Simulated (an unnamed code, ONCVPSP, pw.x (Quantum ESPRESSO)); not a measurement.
**From atom to crystal: ONCV potential for Ra**

| Quantity | Value |
| --- | --- |
| Element | radium (Ra) |
| Generator | ONCVPSP 4.0.1.1 (patched build) |
| Type | optimised norm-conserving Vanderbilt (ONCV) |
| Functional | PBE |
| Relativity | scalar-relativistic |
| Frozen core | [Xe] 4f14 5d10 |
| Valence charge | 10 |
| Reference configuration | 6s2 6p6 7s1.75 (charge +0.25) |
| Partial waves | 6s+7s: rc 2.65 bohr, ncon 4, nbas 9, qcut 5.6 1/bohr, 2 projectors; 6p: rc 3.05 bohr, ncon 4, nbas 8, qcut 4.9 1/bohr, 2 projectors, debl 1.9 Ha; d scattering state at 0.09 Ha: rc 2.75 bohr, ncon 4, nbas 7, qcut 3.3 1/bohr, 2 projectors, debl 3.5 Ha |
| Local potential | polynomial inside 2.50 bohr (lpopt 5, dvloc0 4 Ha) |
| Core correction | Teter function, fcfact 5.75, rcfact 1.7 |

In the d channel the program set the typed energies aside and used 0.050, 3.550 Ha.

Atomic tests: cutoffs needed: 9.1 Ha and 11 Ha (the cutoffs (Ha) at which the residual kinetic energy of the hardest occupied pseudo-wave falls to 1 and 0.1 mHa per electron); ghost test: no bound ghost flagged; GHOST(+) flagged for s at 86.0 eV; largest excitation error: -79 meV (all-electron minus pseudo) for 6s2 6p6 7s0, out of 4 test configurations.

Crystal test: bcc Ra in pw.x 7.5, no spin, 9³ k-points, Fermi–Dirac smearing 0.01 Ry, cutoffs 50/200 Ry. The reference is all-electron LAPW (unnamed code) with the same functional, mesh and smearing; V0 and B0 come from Birch–Murnaghan fits to the pressures at five volumes. Errors are pseudo minus all-electron; Δ is the rms difference of the E(V) curves that follow from these fits, minima aligned, over ±6 % about the mean V0. Mesh and smearing are coarse, so the numbers serve the comparison and aren't converged zero-temperature values; the lattice is a test structure that the element need not adopt.

```
V (Å³/atom)  P all-electron (GPa)  P pseudo (GPa)
     64.820                  0.81            1.09
     66.526                  0.56            0.81
     68.232                  0.34            0.55
     69.938                  0.13            0.32
     71.644                 -0.05            0.12
```

All-electron: a0 = 5.221 Å (V0 = 71.15 Å³/atom), B0 = 7.5 GPa.

Pseudopotential: mean pressure error (GPa): +0.22. The pressure does not cross zero within the volumes sampled, so no fit is given. This is a poor potential for the solid.

Problem. At the middle volume, how do free energy and pressure move when the wave cutoff is lowered (ecutrho kept at four times it)?

Solution.

| cutoff (Ry) | shift of F (meV/atom) | shift of P (GPa) |
| --- | --- | --- |
| 22 | +9.3 | -0.19 |
| 30 | +0.3 | -0.00 |
| 40 | +0.0 | -0.00 |

The run at the middle volume (35 k-points, 6 iterations) took about 21 s on one core of a shared host (Neoverse-N1, 64 threads, 124 GiB, load 52).
